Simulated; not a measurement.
What a trial cell of BaP3 relaxes into

The calculation used DFT PBE, scalar-relativistic, plane waves, PAW. Cutoff 420 eV, Γ-centred k mesh, Gaussian smearing, no spin polarisation in the final step.

This is the end of a relaxation of cell and atoms.

```yaml
crystal:
  lattice:
    - [5.45224, 0.00000, 0.00000]
    - [-2.72612, 4.72178, 0.00000]
    - [0.00000, 0.00000, 8.50836]
  atoms:
    - { symbol: Ba, position: [0.33333, 0.66667, 0.25000] }
    - { symbol: Ba, position: [0.66667, 0.33333, 0.75000] }
    - { symbol: P, position: [0.00000, 0.00000, 0.25000] }
    - { symbol: P, position: [0.00000, 0.00000, 0.75000] }
    - { symbol: P, position: [0.33333, 0.66667, 0.62897] }
    - { symbol: P, position: [0.66667, 0.33333, 0.12897] }
    - { symbol: P, position: [0.33333, 0.66667, 0.87103] }
    - { symbol: P, position: [0.66667, 0.33333, 0.37103] }
```

Energies over the elements count from the elements' standard structures at the same level, with no empirical corrections.

(1) What space group does it have?

(2) What is its formation energy per atom?

(3) Is it a metal?

Answers

(1) P6_3/mmc (No. 194). Conventional cell: a = 5.452 Å, c = 8.508 Å. Ba is coordinated by 11 P at 3.15–3.31 Å; around P on Wyckoff site b (2 atoms of the primitive cell) lie 3 Ba at 3.15 Å and 6 P at 3.31 Å; around P on Wyckoff site f (4 atoms of the primitive cell) lie 1 P at 2.06 Å.

(2) 0.20 eV/atom.

(3) Yes, bands cross the Fermi level on the 12×12×6 mesh.

The final run used a 12×12×6 mesh on its 8-atom cell and 0.10 eV smearing. The k mesh leaves about 4 meV/atom of noise in metals. The cell came from a trial start, so BaP3 may not exist in this structure.

Cost: 3 runs of about 5.1 core-minutes in all, on Arm Neoverse V1 (shared hosts).